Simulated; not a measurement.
InGaP2 as one 4-atom ordering (R3m) on the zincblende lattice at its r2SCAN geometry, run at 2 levels of theory. All values are calculated for a non-magnetic cell, which may be hypothetical.

The PBE+SOC input:
```yaml
crystal:
  lattice:
    - [2.0074138167, 1.1589809075, 6.5849266155]
    - [-2.0074138167, 1.1589809075, 6.5849266155]
    - [0.0, -2.3179618149, 6.5849266155]
  atoms:
    - { symbol: Ga, position: [0.9997784342, -0.0002215658, -0.0002215658] }
    - { symbol: In, position: [0.4994195306, 0.4994195306, 0.4994195306] }
    - { symbol: P, position: [0.3701245331, 0.3701245331, 0.3701245331] }
    - { symbol: P, position: [0.8806775022, 0.8806775022, 0.8806775022] }
kpoints:
  mp_grid: { grid: [8, 8, 8] }
  band_path:
    path:
      - [0.0, 0.0, 0.0]
      - [-0.5, -0.5, -0.5]
      - [-0.5, -0.1873185387, -0.8126814613]
      - [-0.1873185387, 0.1873185387, -0.5]
      - [0.0, 0.0, -0.5]
      - [0.0, 0.3436592694, -0.3436592694]
      - [-0.3436592694, 0.0, -0.6563407306]
      - [-0.5, 0.0, -0.5]
    npoints: 1
hamiltonian:
  xc: pbe
scf:
  occupations: { method: fermi_dirac, width: 0.02 }
  n_extra_bands: 10
magnetization:
  noncollinear: true
  spin_orbit: true
output:
  forces: true
  stress: true
  eigenvalues: true
```

Main results, then, where recorded, the levels near the gap in eV from the Fermi energy (columns number the bands from 0), one row a point of the path (Γ, T, H₂, H₀, L, S₀, S₂, F):
```
Crystal: 4 atoms, lattice volume = 91.921 Å³
Symmetry: 6 space group operations + 6 with time reversal
Magnetic group: BNS 160.66 (UNI 1296)
```
```
Basis set: ecut = 420 eV, 1781 PW (Γ), FFT grids on a1−a3, a2−a3, a3
k-points: 65 of 512 (time reversal used)
SCF 1 converged in 9 iterations: F = -10895.415451 eV  dr2 = 8.00e-9
Free energy (F): -10895.415451 eV
Fermi energy:    7.355402 eV
--- Forces (eV/Å), atoms counted from 1 ---
  atom   1  Ga      0.00000      0.00000      0.05101
  atom   2  In      0.00000      0.00000    -0.03365
  atom   3  P       0.00000      0.00000      0.00742
  atom   4  P       0.00000      0.00000    -0.02479
--- Stress (GPa, compression-positive) ---
        1.921142       0.000000       0.000000
        0.000000       1.921142       0.000000
        0.000000       0.000000       2.001797
  P = ⅓ Tr σ = 1.9480 GPa (19.480 kbar)
```
```tsv
band_30	band_31	band_32	band_33	band_34	band_35	band_36	band_37	band_38	band_39	band_40	band_41
-0.587	-0.587	-0.384	-0.384	-0.328	-0.328	0.324	0.324	1.344	1.344	3.280	3.280
-1.335	-1.335	-0.794	-0.794	-0.699	-0.699	0.852	0.852	2.070	2.070	3.866	3.866
-3.753	-3.671	-2.531	-2.516	-2.310	-2.259	2.188	2.233	2.327	2.342	4.367	4.391
-3.753	-3.671	-2.531	-2.516	-2.310	-2.259	2.188	2.233	2.327	2.342	4.367	4.391
-3.334	-3.334	-2.566	-2.566	-2.006	-2.006	1.620	1.620	2.512	2.512	4.002	4.002
-3.678	-3.602	-2.653	-2.605	-2.281	-2.256	1.980	1.993	3.148	3.150	3.748	3.823
-3.678	-3.602	-2.653	-2.605	-2.281	-2.256	1.980	1.993	3.148	3.150	3.748	3.823
-2.920	-2.920	-1.537	-1.537	-1.379	-1.379	0.907	0.907	1.306	1.306	1.650	1.650
```

The PBE+SOC gap is direct at Γ: 0.65 eV.

r2SCAN. Against the first input these blocks differ (the band path and keys that only write files left aside):
```yaml
hamiltonian:
  xc: r2scan
scf:
  occupations: { method: fixed }
  n_extra_bands: 5
```
(magnetization left out)

```
Basis set: ecut = 500 eV, 2383 PW (Γ), FFT grids on a1−a3, a2−a3, a3
k-points: 65 of 512 (time reversal used)
SCF 1 converged in 7 iterations: F = -10922.055692 eV  dr2 = 2.67e-8
Free energy (F): -10922.055692 eV
Fermi energy:    6.820799 eV
--- Forces (eV/Å), atoms counted from 1 ---
  atom   1  Ga      0.00000      0.00000    -0.00121
  atom   2  In      0.00000      0.00000    -0.00207
  atom   3  P       0.00000      0.00000      0.00279
  atom   4  P       0.00000      0.00000      0.00049
--- Stress (GPa, compression-positive) ---
       -0.028895       0.000000       0.000000
        0.000000      -0.028895       0.000000
        0.000000       0.000000       0.029662
  P = ⅓ Tr σ = -0.0094 GPa (-0.094 kbar)
```
```tsv
band_15	band_16	band_17	band_18	band_19	band_20
-0.208	0.000	0.000	1.085	2.100	4.089
-1.050	-0.396	-0.396	1.548	2.837	4.583
-3.455	-2.254	-1.996	2.869	2.984	5.139
-3.455	-2.254	-1.996	2.869	2.984	5.139
-3.067	-2.304	-1.708	2.245	3.182	4.742
-3.381	-2.358	-1.984	2.630	3.856	4.479
-3.381	-2.358	-1.984	2.630	3.856	4.479
-2.688	-1.205	-1.078	1.572	1.921	2.297
```

The r2SCAN gap is direct at Γ: 1.08 eV. The mean stress is close to zero (-0.01 GPa).

Totals of different functionals, or with and without spin-orbit coupling, can't be compared.

Only the levels marked +SOC include spin-orbit coupling.

Time and hardware: 5 timed runs behind this (inputs of 4 atoms) took 23 to 97 s of wall time each (median 91 s), on 2 threads of Arm Neoverse N1. Of these: PBE band structure, 23 s; r2SCAN single point, 41 s; r2SCAN relaxation, 96 s; PBE relaxation, 97 s. Launch command: `dft run input.yaml --threads 2 --pin off --max-ram 2211MiB --backend cpu --events-out ev --progress --plain --runs-dir out`. This isn't a like-for-like benchmark. The hosts were shared with other jobs. The program was a development build.
